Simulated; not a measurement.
Structure optimisation: antimony, hcp

Level of theory: DFT, r2SCAN, plane waves (500 eV) with PAW, scalar-relativistic. (PAW data from PBE, frozen cores regenerated.)

k-point mesh 11×11×6, Fermi-Dirac smearing 0.1 eV, no spin polarisation. Cell and atoms relax.

Starting structure:

```yaml
crystal:
  lattice:
    - [3.3749600568, 0.0, 0.0]
    - [-1.6874800284, 2.922801146, 0.0]
    - [0.0, 0.0, 5.5113097728]
  atoms:
    - { symbol: Sb, position: [0.3333333333, 0.6666666667, 0.25] }
    - { symbol: Sb, position: [0.6666666667, 0.3333333333, 0.75] }
hamiltonian:
  xc: r2scan
  pseudopotentials:
    kind: paw
    paw:
      Sb: "pseudopotentials/Sb.paw"
basis:
  ecutwfc: 500
  fft_grid_basis: typed
kpoints:
  mp_grid: { grid: [11, 11, 6], shift: [0, 0, 0] }
magnetization:
  spin_polarized: false
scf:
  occupations: { method: fermi_dirac, width: 0.1 }
relax:
  max_steps: 60
  f_tol: 0.01
  cell: {}
output:
  write_density: true
  write_potential: true
  elf: true
  volumetric_format: npy
```

Q: The pressure at the start is -0.3 GPa. By how much does the volume change?

A: From 27.18 to 27.05 Å³ per atom, -0.5 %. The final cell has a = 3.349 Å, c = 5.570 Å (c/a = 1.663).

Q: How much energy does the relaxation gain?

A: 1.3 meV per atom.

Path of the relaxation (the plane waves are chosen anew near the end, which can shift the energy a little):

| step | E − E(final) (meV/atom) | V (Å³/atom) | P (GPa) | max force (eV/Å) |
| --- | --- | --- | --- | --- |
| 0 | 1.34 | 27.183 | -0.31 | 0.000 |
| 1 | 0.12 | 26.977 | 0.16 | 0.000 |
| 2 | 0.00 | 27.073 | -0.05 | 0.000 |
| 3 | -0.01 | 27.052 | 0.00 | 0.000 |
| 4 | 0.00 | 27.052 | 0.00 | 0.000 |

Timing: the r2SCAN relaxation behind this (2 atoms in its input) took 53 s (wall time) on one thread of Intel Xeon Platinum 8259CL (Skylake/Cascade Lake). Launch command: `dft run input.yaml --threads 1 --pin off --max-ram 3584MiB --backend cpu --events-out ev --progress --plain --runs-dir out`. The host was shared, and the program was a development build.
